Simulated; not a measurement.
Input

```yaml
crystal:
  lattice:
    - [0.0, 2.9363784308, 2.9363784308]
    - [2.9363784308, 0.0, 2.9363784308]
    - [2.9363784308, 2.9363784308, 0.0]
  atoms:
    - { symbol: Sr, position: [0.0, 0.0, 0.0] }
hamiltonian:
  xc: pbe
  pseudopotentials:
    kind: paw
    paw:
      Sr: "pseudopotentials/Sr.paw"
basis:
  ecutwfc: 420
  fft_grid_basis: typed
kpoints:
  mp_grid: { grid: [15, 15, 15], shift: [0, 0, 0] }
magnetization:
  spin_polarized: false
scf:
  occupations: { method: fermi_dirac, width: 0.1 }
output:
  stress: true
```

Output

```
Engine: dft, x86_64-unknown-linux-gnu
Pseudopotentials: kind: paw
Pseudopotential: Sr, paw, valence charge 10, recommended cutoff 420 eV (normal) 
Functional definition: PBE
  parameter kappa = 0.804
  parameter beta = 0.06672455060314922
  exchange = pbe_x(kappa = kappa, mu = beta*pi^2/3)
  correlation = pbe_c(beta = beta)
Crystal: 1 atoms, lattice volume = 50.637 Å³
Basis set: ecut = 420 eV, 965 PW (Γ)
Bands: 9, of which v1, the nominal top of the filled ones, is band 5 counted from 1 (4 counted from 0)
Symmetry: 48 space group operations
Space group: Fm-3m (ITA 225), of the structure as read, at distance tolerance 3.7e-5 Å
k-points: 120 of 3375
Non-local potential: Sr, projectors of the file, l = 0: 3, l = 1: 2, l = 2: 2
PAW form: soft (Blöchl's): semilocal exchange-correlation on the pseudo side does not see the compensation charge
PAW one-centre angular grid: Sr, 110 points (default); XC on 64 Gauss nodes
Initial density: superposition of atomic densities (neutral atoms: chi_scale 0, normalization atom), corrected by the library's trained network
Initial wavefunctions: pseudopotential atomic-orbital guess
Functional: x = pbe(κ = 0.804, μ = 0.2195149727645171), c = pbe(β = 0.06672455060314922)
SCF iter   1: F=—  HF=-3544.227442 eV  |F-HF|=—  |Δ(HF+E_count)|=         —  Δρ=9.06e-4  dr2=5.96e-4  ethr=1.77e-3  ⟨swp⟩=6.5  Hψ=9483  notcnv=0
SCF iter   2: F=—  HF=-3544.228072 eV  |F-HF|=—  |Δ(HF+E_count)|=   6.30e-4  Δρ=5.68e-4  dr2=2.87e-4  ethr=5.96e-6  ⟨swp⟩=2.9  Hψ=2876  notcnv=0
SCF iter   3: F=—  HF=-3544.228142 eV  |F-HF|=—  |Δ(HF+E_count)|=   7.00e-5  Δρ=2.04e-4  dr2=2.73e-5  ethr=2.87e-6  ⟨swp⟩=1.0  Hψ=1082  notcnv=0
SCF iter   4: F=—  HF=-3544.228132 eV  |F-HF|=—  |Δ(HF+E_count)|=   1.09e-5  Δρ=1.11e-4  dr2=2.66e-6  ethr=2.73e-7  ⟨swp⟩=2.1  Hψ=1569  notcnv=0
SCF iter   5: F=—  HF=-3544.228132 eV  |F-HF|=—  |Δ(HF+E_count)|=   9.78e-7  Δρ=2.66e-5  dr2=1.21e-7  ethr=2.66e-8  ⟨swp⟩=2.9  Hψ=1794  notcnv=0
SCF iter   6: F=-3544.228132 eV  HF=-3544.228132 eV  |F-HF|=4.00e-9  |Δ(HF+E_count)|=   3.71e-8  Δρ=6.71e-6  dr2=9.43e-9  ethr=1.00e-9  ⟨swp⟩=4.0  Hψ=3450  notcnv=0
SCF 1 converged in 6 iterations: F = -3544.228132 eV  dr2 = 9.43e-9
SCF converged after 6 iterations
Free energy (F): -3544.228132 eV
Harris-Foulkes:  -3544.228132 eV  (|F-HF|=4.00e-9)
Internal energy: -3544.188026 eV  (E = F + TS)
E sigma→0 (E₀):  -3544.208079 eV
Entropy (-TS):   -0.040106 eV (-40.106 meV/atom)
Fermi energy:    5.654775 eV
--- Per-component energies (eV) ---
  E_band       = -129.134456
  E_kinetic    = 242.266403
  E_local      = -748.037488  (includes V_loc(G=0)·N_el)
  E_nonlocal   = 202.910189
  E_hartree    = 187.093424
  E_xc         = -171.601702
  E_vxc        = -159.754684  (∫ρ·V_xc dr)
  E_paw        = -2694.728593  (= ΣΔE_a)
  E_vpaw       = -40.704234  (= ΣTr[D̂ρ^β])
  E_aug_tail   = -0.000001  (compensation charges beyond the density's cutoff)
  E_ewald      = -562.090258
  E_smearing   = -0.040106  (= −TS)
  E_closure    = 0.000000  (closes the sum)
  Σ components = -3544.228132   (vs F -3544.228132, Δ=0.00e0)
--- Stress (GPa, compression-positive) ---
        1.125889      -0.000000       0.000000
        0.000000       1.125889      -0.000000
       -0.000000       0.000000       1.125889
  P = ⅓ Tr σ = 1.1259 GPa (11.259 kbar)
```

The PBE equation of state behind this took 4.4 s on one thread (processor not recorded). The program was a development build.
